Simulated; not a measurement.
**Y2F3: from a trial structure to a relaxed crystal**

Theory: DFT PBE, scalar-relativistic, plane waves, PAW. Cutoff 420 eV, Γ-centred k mesh, Gaussian smearing, no spin polarisation in the final step.

The start puts Y2F3 on the sites of a reported Mg3P2 cell (Pn-3m, No. 224), with Y in place of P, F in place of Mg, at a guessed volume.

```
CELL_PARAMETERS angstrom
5.80515 0.00000 0.00000
0.00000 5.80515 0.00000
0.00000 0.00000 5.80515
ATOMIC_POSITIONS crystal
Y 0.25000 0.25000 0.25000
Y 0.25000 0.75000 0.75000
Y 0.75000 0.75000 0.25000
Y 0.75000 0.25000 0.75000
F 0.00000 0.50000 0.50000
F 0.00000 0.50000 0.00000
F 0.50000 0.00000 0.50000
F 0.00000 0.00000 0.50000
F 0.50000 0.00000 0.00000
F 0.50000 0.50000 0.00000
```

Cell and atoms relax at zero pressure; the relaxation can't lower the symmetry of the start. After a coarse first stage the cell is made exact in the group found at 0.06 Å.

Energies over the elements count from the elements' standard structures at the same level (F₂ as a molecule), with no empirical corrections.

Problem. Describe the relaxed structure.

Solution. It keeps Pn-3m (No. 224). Conventional cell: a = 5.511 Å. Y has 6 F at 2.39 Å; around F lie 4 Y at 2.39 Å and 4 F at 2.76 Å.

Space group Pn-3m:1 (No. 224). a = 5.511 Å, b = 5.511 Å, c = 5.511 Å, α = 90.00°, β = 90.00°, γ = 90.00°
```json
{"atom": "Y", "site": "4b", "symmetry": ".-3m", "x": "0.2500", "y": "0.2500", "z": "0.2500"}
{"atom": "F", "site": "6d", "symmetry": "-42.m", "x": "0.0000", "y": "0.5000", "z": "0.5000"}
```

Problem. What are its volume, energy, density and gap?

Solution. The volume per atom is 16.74 Å³, the density is 4.66 g/cm³ and the energy over the elements is -3.03 eV/atom. The gap on the 8×8×8 mesh is 0 eV (a metal).

The final run used a 8×8×8 mesh on its 10-atom cell and 0.10 eV smearing. For metals, differences of a few meV/atom aren't resolved. A structure relaxed within its symmetry needn't be a true minimum.

Cost: 3 runs of about 0.85 core-minutes in all, on Intel Xeon 6975P-C (Granite Rapids) (shared hosts).